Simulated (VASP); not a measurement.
# LiGaO (Imma) in VASP: relaxation of cell and atoms with PBE

Aim: the relaxation of cell and atoms of LiGaO with PBE.

All numbers are computed with VASP 6.6.1; they aren't measurements. Logs are shortened: lines on timing, memory, paths and dates and some standing lists are left out, and cuts for length are marked.

## (1) The structure

Symmetry: Imma, No. 74, orthorhombic system. Conventional cell: a = 4.885 Å, b = 4.913 Å, c = 6.564 Å, α = 90.00°, β = 90.00°, γ = 90.00°. Li (site symmetry mm2) is surrounded by 6 O at 2.73 to 2.86 Å and 6 Ga at 2.77 to 2.86 Å and 4 Li at 2.91 to 2.99 Å. Around Ga (site symmetry 2/m) lie 4 O at 2.39 Å and 2 Ga at 2.44 Å. O (site symmetry 2/m) is surrounded by 4 Ga at 2.39 Å and 2 O at 2.46 Å and 2 Li at 2.73 Å.

The cell was built by a generator and needn't be a form met in nature.

## (2) Relaxation of cell and atoms, PBE

Input file INCAR:

```
ALGO     = Normal         # electronic algorithm
EDIFF    = 1E-7           # SCF threshold, eV
EDIFFG   = -0.02          # ionic threshold
ENCUT    = 600            # plane-wave cutoff, eV
GGA      = PE             # functional
IBRION   = 2              # ionic algorithm
ISIF     = 3              # what is computed and relaxed
ISMEAR   = 0              # smearing method
LASPH    = T              # aspherical terms in the spheres
LCHARG   = F              # write CHGCAR
LREAL    = F              # projectors in reciprocal space
LWAVE    = F              # write WAVECAR
NELM     = 60             # most SCF steps
NSW      = 60             # ionic steps
PREC     = Accurate       # precision mode
SIGMA    = 0.05           # smearing width, eV
```

Input file KPOINTS:

```
k-points
0
Gamma
  8 8 8
```

Input file POSCAR:

```
LiGaO
1.0
   -2.4425740200      2.4564457900      3.2820608500
    2.4425740200     -2.4564457900      3.2820608500
    2.4425740200      2.4564457900     -3.2820608500
Li Ga O
2 2 2
Direct
    0.1206381400      0.3706381400      0.7500000000
    0.8793618600      0.6293618600      0.2500000000
    0.5000000000      0.0000000000      0.0000000000
    0.5000000000      0.5000000000      0.5000000000
    0.5000000000      0.0000000000      0.5000000000
    0.0000000000      0.0000000000      0.0000000000
```

Potentials or basis: VASP PAW PBE potentials, release 64 (Li_sv, Ga_d, O).

Launch:

```sh
> cat potpaw_PBE.64/Li_sv/POTCAR potpaw_PBE.64/Ga_d/POTCAR potpaw_PBE.64/O/POTCAR > POTCAR
> mpirun -np 1 vasp_std > vasp.out
```

OUTCAR:

```text
EDIFF = 1E-7
   EDIFFG = -0.02
   ENCUT = 600
   GGA = PE
   IBRION = 2
   ISIF = 3
   ISMEAR = 0
   LASPH = T
   LREAL = F
   NELM = 60
   NSW = 60
   PREC = Accurate

 ion  position               nearest neighbor table
   1  0.121  0.371  0.750-
   2  0.879  0.629  0.250-
   3  0.500  0.000  0.000-   5 2.39   6 2.39   5 2.39   6 2.39   4 2.44   4 2.44
   4  0.500  0.500  0.500-   5 2.39   6 2.39   5 2.39   6 2.39   3 2.44   3 2.44
   5  0.500  0.000  0.500-   3 2.39   4 2.39   3 2.39   4 2.39
   6  0.000  0.000  0.000-   3 2.39   4 2.39   3 2.39   4 2.39

  LATTYP: Found a body centered orthorhombic cell.
 ALAT       =     4.8851480400
 B/A-ratio  =     1.0056791605
 C/A-ratio  =     1.3436894125

  Lattice vectors:

 A1 = (  -2.4425740200,   2.4564457900,   3.2820608500)
 A2 = (   2.4425740200,  -2.4564457900,   3.2820608500)
 A3 = (   2.4425740200,   2.4564457900,  -3.2820608500)

Analysis of symmetry for initial positions (statically):
=====================================================================
 Subroutine PRICEL returns:
 Original cell was already a primitive cell.

 Routine SETGRP: Setting up the symmetry group for a
 body centered orthorhombic supercell.

 Subroutine GETGRP returns: Found  8 space group operations
 (whereof  4 operations were pure point group operations)
 out of a pool of  8 trial point group operations.

The static configuration has the point symmetry C_2h.
 The point group associated with its full space group is D_2h.

Analysis of symmetry for dynamics (positions and initial velocities):
=====================================================================
 Subroutine PRICEL returns:
 Original cell was already a primitive cell.

 Routine SETGRP: Setting up the symmetry group for a
 body centered orthorhombic supercell.

 Subroutine GETGRP returns: Found  8 space group operations
 (whereof  4 operations were pure point group operations)
 out of a pool of  8 trial point group operations.

The dynamic configuration has the point symmetry C_2h.
 The point group associated with its full space group is D_2h.

 Subroutine INISYM returns: Found  8 space group operations
 (whereof  4 operations are pure point group operations),
 and found     1 'primitive' translations

----------------------------------------------------------------------------------------

                                     Primitive cell

  volume of cell :      78.7701

  direct lattice vectors                    reciprocal lattice vectors
    -2.442574020  2.456445790  3.282060850     0.000000000  0.203546116  0.152343306
     2.442574020 -2.456445790  3.282060850     0.204702087  0.000000000  0.152343306
     2.442574020  2.456445790 -3.282060850     0.204702087  0.203546116  0.000000000

  length of vectors
     4.772024433  4.772024433  4.772024433     0.254243002  0.255169409  0.288676230

  position of ions in fractional coordinates (direct lattice)
     0.120638140  0.370638140  0.750000000
     0.879361860  0.629361860  0.250000000
     0.500000000  0.000000000  0.000000000
     0.500000000  0.500000000  0.500000000
     0.500000000  0.000000000  0.500000000
     0.000000000  0.000000000  0.000000000

  ion indices of the primitive-cell ions
   primitive index   ion index
                 1           1
                 2           2
                 3           3
                 4           4
                 5           5
                 6           6

----------------------------------------------------------------------------------------

 KPOINTS: k-points

Automatic generation of k-mesh.
 Grid dimensions read from file:
 generate k-points for:    8    8    8

 Generating k-lattice:

  Cartesian coordinates                     Fractional coordinates (reciprocal lattice)
     0.000000000  0.025443265  0.019042913     0.125000000  0.000000000  0.000000000
     0.025587761  0.000000000  0.019042913     0.000000000  0.125000000  0.000000000
     0.025587761  0.025443265  0.000000000     0.000000000  0.000000000  0.125000000

  Length of vectors
     0.031780375  0.031896176  0.036084529

  Shift w.r.t. Gamma in fractional coordinates (k-lattice)
     0.000000000  0.000000000  0.000000000

 Subroutine IBZKPT returns following result:
 ===========================================

 Found     95 irreducible k-points:

 Following reciprocal coordinates:
            Coordinates               Weight
  0.000000  0.000000  0.000000      1.000000
  0.125000  0.000000  0.000000      4.000000
  0.250000  0.000000  0.000000      4.000000
  0.375000  0.000000  0.000000      4.000000
  0.500000  0.000000  0.000000      2.000000
  0.000000  0.125000  0.000000      4.000000
[... 16 lines left out ...]
  0.125000  0.375000  0.000000      8.000000
  0.250000  0.375000  0.000000      8.000000
 [... further k-points ...]
   k-points           NKPTS =     95   k-points in BZ     NKDIM =     95   number of bands    NBANDS=     26
   number of dos      NEDOS =    301   number of ions     NIONS =      6
   total plane-waves  NPLWV =  64000
   dimension x,y,z NGX =    40 NGY =   40 NGZ =   40
   dimension x,y,z NGXF=    80 NGYF=   80 NGZF=   80
   ions per type =               2   2   2
   NGX,Y,Z   is equivalent  to a cutoff of  13.94, 13.94, 13.94 a.u.
   NGXF,Y,Z  is equivalent  to a cutoff of  27.87, 27.87, 27.87 a.u.
 SYSTEM =  unknown system
   PREC   = accura    normal or accurate (medium, high low for compatibility)
   ISTART =      0    job   : 0-new  1-cont  2-samecut
   ICHARG =      2    charge: 1-file 2-atom 10-const
   ISPIN  =      1    spin polarized calculation?
   LNONCOLLINEAR =      F non collinear calculations
   LSORBIT =      F    spin-orbit coupling
   LASPH  =      T    aspherical Exc in radial PAW
   ENCUT  =  600.0 eV  44.10 Ry    6.64 a.u.   9.53  9.53  9.53*2*pi/ulx,y,z
   NELM   =     60;   NELMIN=  2; NELMDL= -5     # of ELM steps
   EDIFF  = 0.1E-06   stopping-criterion for ELM
   LREAL  =      F    real-space projection
   EDIFFG = -.2E-01   stopping-criterion for IOM
   NSW    =     60    number of steps for IOM
   IBRION =      2    ionic relax: 0-MD 1-quasi-New 2-CG
   NFREE  =      1    steps in history (QN), initial steepest desc. (CG)
   ISIF   =      3    stress and relaxation
   ISYM   =      2    0-nonsym 1-usesym 2-fastsym
   POTIM  = 0.5000    time-step for ionic-motion
   TEBEG  =    0.0;   TEEND  =   0.0 temperature during run
   PSTRESS=    0.0 pullay stress
   NELECT =      44.0000    total number of electrons
   NUPDOWN=      -1.0000    fix difference up-down
   EMIN   =  10.00;   EMAX   =-10.00  energy-range for DOS
   EFERMI =   0.00;   METHOD = LEGACY
   ISMEAR =     0;   SIGMA  =   0.05  broadening in eV -4-tet -1-fermi 0-gaus
   EFERMI_NEDOS =   21; number of points for ismear=-14 and -15
   IALGO  =     38    algorithm
   IMIX   =      4    mixing-type and parameters
     AMIX     =   0.40;   BMIX     =  1.00
     AMIX_MAG =   1.60;   BMIX_MAG =  1.00
  volume/ion in A,a.u.               =      13.13        88.59
  Fermi-wavevector in a.u.,A,eV,Ry     =   1.348254  2.547832 24.732537  1.817790
  Thomas-Fermi vector in A             =   2.475938
   LORBIT       =      0    0 simple, 1 ext, 2 COOP (PROOUT), +10 PAW based schemes
   GGA     = PE    functional components
   LHFCALC =     F    Hartree Fock is set to
   AEXX    =    0.0000 exact exchange contribution
   IVDW    =     0    specifies the selected vdW correction
   LEPSILON=     F    determine dielectric tensor
   LRPA    =     F    only Hartree local field effects (RPA)
 conjugate gradient relaxation of ions
 non-spin polarized calculation
 Gauss-broadening in eV      SIGMA  =   0.05
  energy-cutoff  :      600.00
  volume of cell :       78.77
 maximum number of plane-waves:      2645
 NGX is ok and might be reduce to    40
   NGX = 19   NGY = 19   NGZ = 19

--------------------------------------- Ionic step        1  -------------------------------------------

 number of electron      43.9999992 magnetization

 Free energy of the ion-electron system (eV)
  ---------------------------------------------------
  ext. energy  EPLUGINS =         0.00000000
  ---------------------------------------------------
  free energy    TOTEN  =       -22.52873474 eV

  energy without entropy =      -22.52421757  energy(sigma->0) =      -22.52647616

------------------------ aborting loop because EDIFF is reached ----------------------------------------

  FORCE on cell =-STRESS in cart. coord.  units (eV):
  Direction    XX          YY          ZZ          XY          YZ          ZX
  --------------------------------------------------------------------------------------
  -------------------------------------------------------------------------------------
  Total       -4.5705675      7.0916879     -7.7374182      0.0000000      0.0000000      0.0000000
  in kB      -92.9649359    144.2442998   -157.3783961      0.0000000      0.0000000      0.0000000
  external PRESSURE =     -35.3663441 kB  Pullay stress =       0.0000000 kB
[... 101 lines left out ...]
  FREE ENERGIE OF THE ION-ELECTRON SYSTEM (eV)
  ---------------------------------------------------
  free  energy   TOTEN  =       -23.7792254460 eV

  energy  without entropy=      -23.7789716398  energy(sigma->0) =      -23.77909854

 E-fermi :   3.8467     XC(G=0):  -9.9729

 val. band max:        3.7739227492   @ k =   0.0000   0.0000   0.0000
 cond. band min:       3.8499601748   @ k =   0.5000   0.5000   0.5000
 fundamental gap:      0.0760374256
 Fermi energy:         3.8466764615

 k-point     1 :       0.0000    0.0000    0.0000
  band No.  band energies     occupation
      1     -42.8155      2.00000
      2     -42.7825      2.00000
      3     -14.0337      2.00000
      4     -13.4585      2.00000
      5     -11.3349      2.00000
      6     -10.9402      2.00000
[... 685 lines left out ...]
     25       7.8780      0.00000
     26       9.4013      0.00000

 [... further k-points ...]

[... ionic steps 4 to 15 ...]

--------------------------------------- Ionic step       16  -------------------------------------------

 number of electron      44.0000001 magnetization

------------------------ aborting loop because EDIFF is reached ----------------------------------------
[... 75 lines left out ...]
--------------------------------------- Ionic step       18  -------------------------------------------

 number of electron      43.9999990 magnetization

 Free energy of the ion-electron system (eV)
  ---------------------------------------------------
  ext. energy  EPLUGINS =         0.00000000
  ---------------------------------------------------
  free energy    TOTEN  =       -25.27255593 eV

  energy without entropy =      -25.27233689  energy(sigma->0) =      -25.27244641

 E-fermi :   4.2379     XC(G=0): -10.1373

 val. band max:        4.2164606629   @ k =  -0.1250  -0.1250   0.1250
 cond. band min:       4.3725887862   @ k =   0.0000   0.5000   0.0000
 fundamental gap:      0.1561281233
 Fermi energy:         4.2379351429

 k-point     1 :       0.0000    0.0000    0.0000
  band No.  band energies     occupation
      1     -41.6806      2.00000
      2     -41.6343      2.00000
      3     -14.3545      2.00000
      4     -13.7340      2.00000
      5     -10.8422      2.00000
      6     -10.5457      2.00000
[... 685 lines left out ...]
     25       8.4087      0.00000
     26       9.7413      0.00000

 [... further k-points ...]
[... 5 lines left out ...]
  --------------------------------------------------------------------------------------
  -------------------------------------------------------------------------------------
  Total        0.0774385     -0.0354631      0.0593850      0.0000000     -0.0000000      0.0000000
  in kB        1.6402708     -0.7511657      1.2578693      0.0000000     -0.0000000      0.0000000
  external PRESSURE =       0.7156581 kB  Pullay stress =       0.0000000 kB
[... 21 lines left out ...]
  FREE ENERGIE OF THE ION-ELECTRON SYSTEM (eV)
  ---------------------------------------------------
  free  energy   TOTEN  =       -25.2725559336 eV

  energy  without entropy=      -25.2723368925  energy(sigma->0) =      -25.27244641

 reached required accuracy - stopping structural energy minimisation
```

Run time: 48 min. Hardware: 1 thread of Intel Xeon Platinum 8488C (Sapphire Rapids), shared host; peak memory 0.41 GiB.

What came out:

```
Free energy                            : -25.2726 eV
Relaxed volume                         : 12.61 Å³/atom
Relaxed cell                           : a = 4.634 Å, b = 4.634 Å, c = 4.634 Å, α = 113.97°, β = 102.04°, γ = 112.66°
Space group after relaxing (to 0.05 Å) : Imma (No. 74)
Energy gained by relaxing              : 457.3 meV/atom
Ionic steps                            : 18
Pressure after relaxing                : 0.1 GPa
Largest force after relaxing           : 0.013 eV/Å
Band gap on the k mesh                 : none (metal or under the smearing width)
```

Forces in eV/Å, atoms in the order of the input:
```
Li   0.000  0.000 -0.013
Li   0.000  0.000  0.013
Ga   0.000  0.000  0.000
Ga   0.000  0.000  0.000
O    0.000  0.000  0.000
O    0.000  0.000  0.000
```

Step by step:
| step | energy change (eV) | largest force (eV/Å) | pressure (GPa) | volume (Å³) |
| --- | --- | --- | --- | --- |
| 1 | 0.0000 | 0.2563 | -3.54 | 78.77 |
| 2 | -0.9162 | 0.6140 | -0.89 | 75.21 |
| 3 | -1.2505 | 1.0118 | 3.95 | 72.05 |
| 4 | -1.2606 | 1.1504 | 5.74 | 71.12 |
| 5 | -1.5974 | 1.2862 | 0.14 | 74.96 |
| 6 | -1.6966 | 1.4445 | -5.58 | 80.44 |
| 7 | -1.7083 | 1.4056 | -3.95 | 78.64 |
| 8 | -2.0845 | 1.2433 | -3.92 | 77.57 |
| 9 | -2.5532 | 0.0337 | 1.59 | 73.83 |
| 10 | -2.5783 | 0.6058 | -1.15 | 75.00 |
| 11 | -2.5932 | 0.3957 | -0.23 | 74.55 |
| 12 | -2.7183 | 0.1648 | 0.78 | 74.12 |
| 13 | -2.7257 | 0.1039 | 1.25 | 73.95 |
| 14 | -2.7375 | 0.1506 | -0.54 | 75.78 |
| 15 | -2.7376 | 0.1467 | -0.40 | 75.64 |
| 16 | -2.7418 | 0.0860 | -0.05 | 75.47 |
| 17 | -2.7426 | 0.0458 | 0.19 | 75.36 |
| 18 | -2.7438 | 0.0134 | 0.07 | 75.64 |

Final structure:
```yaml
crystal:
  lattice:
    - [-2.52493, 2.91509, 2.56916]
    - [2.52493, -2.91509, 2.56916]
    - [2.52493, 2.91509, -2.56916]
  atoms:
    - { symbol: Li, position: [0.98803, 0.23803, 0.75000] }
    - { symbol: Li, position: [0.01197, 0.76197, 0.25000] }
    - { symbol: Ga, position: [0.50000, 0.00000, 0.00000] }
    - { symbol: Ga, position: [0.50000, 0.50000, 0.50000] }
    - { symbol: O, position: [0.50000, 0.00000, 0.50000] }
    - { symbol: O, position: [0.00000, 0.00000, 0.00000] }
```

Caveat: the cutoff is under 1.25 times the usual one of these potentials, so pressure, stress and relaxed cells hold a basis-set (Pulay) error.

## (3) The reference run

An earlier run on the cell as given: functional PBE; potentials or basis VASP PAW PBE potentials, release 64 (Li_sv, Ga_d, O); cutoff 520 eV; k mesh 8 × 8 × 8; occupations fermi-dirac, width 0.05 eV; no spin polarisation.

- Largest force: 0.256 eV/Å
- Band gap on the k mesh: none (metal or under the smearing width)
